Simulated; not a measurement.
Input

```yaml
crystal:
  lattice:
    - [2.824610472, 0.0, 0.0]
    - [-1.412305236, 2.4461844246, 0.0]
    - [0.0, 0.0, 9.3731950343]
  atoms:
    - { symbol: Al, position: [0.0, 1.0, 0.0] }
    - { symbol: Al, position: [0.0, 1.0, 0.5] }
    - { symbol: Al, position: [0.3333333333, 0.6666666667, 0.25] }
    - { symbol: Al, position: [0.6666666667, 0.3333333333, 0.75] }
hamiltonian:
  xc: rpbe
  pseudopotentials:
    kind: paw
    paw:
      Al: "pseudopotentials/Al.paw"
basis:
  ecutwfc: 420
  fft_grid_basis: typed
kpoints:
  mp_grid: { grid: [14, 14, 4], shift: [0, 0, 0] }
magnetization:
  spin_polarized: false
scf:
  occupations: { method: fermi_dirac, width: 0.1 }
  lower_state_search: "off"
output:
  stress: true
```

and its output:

```
Engine: dft, x86_64-unknown-linux-gnu
Pseudopotentials: kind: paw
Pseudopotential: Al, paw, valence charge 3, recommended cutoff 420 eV (normal) 
Functional definition: RPBE
  parameter kappa = 0.804
  parameter beta = 0.06672455060314922
  exchange = rpbe_x(kappa = kappa, mu = beta*pi^2/3)
  correlation = pbe_c(beta = beta)
Crystal: 4 atoms, lattice volume = 64.764 Å³
Basis set: ecut = 420 eV, 1279 PW (Γ)
Bands: 10, of which v1, the nominal top of the filled ones, is band 6 counted from 1 (5 counted from 0)
Symmetry: 24 space group operations
Space group: P63/mmc (ITA 194), of the structure as read, at distance tolerance 4.0e-5 Å
k-points: 72 of 784
Non-local potential: Al, projectors of the file, l = 0: 2, l = 1: 2, l = 2: 1
PAW form: soft (Blöchl's): semilocal exchange-correlation on the pseudo side does not see the compensation charge
PAW frozen core: Al, regenerated for the run's functional, and the local potential with it (the file was generated under x = pbe(κ = 0.804, μ = 0.2195149727645171), c = pbe(β = 0.06672455060314922))
PAW one-centre angular grid: Al, 110 points (default); XC on 64 Gauss nodes
Initial density: superposition of atomic densities (neutral atoms: chi_scale 0, normalization atom), corrected by the library's trained network
Initial wavefunctions: pseudopotential atomic-orbital guess
Functional: x = rpbe, c = pbe(β = 0.06672455060314922)
SCF iter   1: F=—  HF=-2161.716824 eV  |F-HF|=—  |Δ(HF+E_count)|=         —  Δρ=2.04e-3  dr2=2.48e-3  ethr=1.77e-3  ⟨swp⟩=7.0  Hψ=13811  notcnv=0  defer=13
automatic band count: the SCF goes on with 14 bands, as 10 were too few: the levels above may hold too much charge
SCF iter   2: F=—  HF=-2161.716539 eV  |F-HF|=—  |Δ(HF+E_count)|=   2.85e-4  Δρ=1.29e-3  dr2=1.02e-3  ethr=2.06e-5  ⟨swp⟩=1.0  Hψ=1587  notcnv=0  defer=13
SCF iter   3: F=—  HF=-2161.716335 eV  |F-HF|=—  |Δ(HF+E_count)|=   2.04e-4  Δρ=7.25e-5  dr2=8.78e-6  ethr=8.51e-6  ⟨swp⟩=1.3  Hψ=1006  notcnv=0  defer=13
SCF iter   4: F=—  HF=-2161.716333 eV  |F-HF|=—  |Δ(HF+E_count)|=   1.97e-6  Δρ=4.30e-5  dr2=5.47e-6  ethr=7.31e-8  ⟨swp⟩=2.1  Hψ=1218  notcnv=0  defer=13
iter 5 did not close the SCF: its close was put off for the readings that it lacked (scf_convergence_deferred on its scf_iter line)
SCF iter   5: F=-2161.716331 eV  HF=-2161.716331 eV  |F-HF|=4.34e-9  |Δ(HF+E_count)|=   1.53e-6  Δρ=2.69e-6  dr2=7.40e-9  ethr=4.55e-8  ⟨swp⟩=2.0  Hψ=1157  notcnv=0  defer=13
SCF iter   6: F=-2161.716331 eV  HF=-2161.716331 eV  |F-HF|=7.28e-12  |Δ(HF+E_count)|=  9.34e-10  Δρ=5.05e-7  dr2=1.43e-10  ethr=6.16e-11  ⟨swp⟩=1.8  Hψ=2684  notcnv=0
SCF 1 converged in 6 iterations: F = -2161.716331 eV  dr2 = 1.43e-10
SCF converged after 6 iterations
Free energy (F): -2161.716331 eV
Harris-Foulkes:  -2161.716331 eV  (|F-HF|=7.28e-12)
Internal energy: -2161.664730 eV  (E = F + TS)
E sigma→0 (E₀):  -2161.690531 eV
Entropy (-TS):   -0.051601 eV (-12.900 meV/atom)
Fermi energy:    8.259760 eV
--- Per-component energies (eV) ---
  E_band       = 45.246486
  E_kinetic    = 92.240719
  E_local      = 41.891721  (includes V_loc(G=0)·N_el)
  E_nonlocal   = 40.040837
  E_hartree    = 0.436764
  E_xc         = -159.856727
  E_vxc        = -116.031573  (∫ρ·V_xc dr)
  E_paw        = -1880.445915  (= ΣΔE_a)
  E_vpaw       = -13.768745  (= ΣTr[D̂ρ^β])
  E_aug_tail   = -0.000005  (compensation charges beyond the density's cutoff)
  E_ewald      = -295.903079
  E_core_change = -0.069045  (= ΣΔE_core)
  E_smearing   = -0.051601  (= −TS)
  E_closure    = 0.000000  (closes the sum)
  Σ components = -2161.716331   (vs F -2161.716331, Δ=0.00e0)
--- Stress (GPa, compression-positive) ---
        3.328184      -0.000000       0.000000
        0.000000       3.328184       0.000000
        0.000000       0.000000       3.402109
  P = ⅓ Tr σ = 3.3528 GPa (33.528 kbar)
```

Cost: the RPBE equation of state behind this (4 atoms in its input) took 1.3 s (wall time) on 2 threads of Intel Xeon 6975P-C (Granite Rapids). The host was shared with other jobs. The program was a development build.
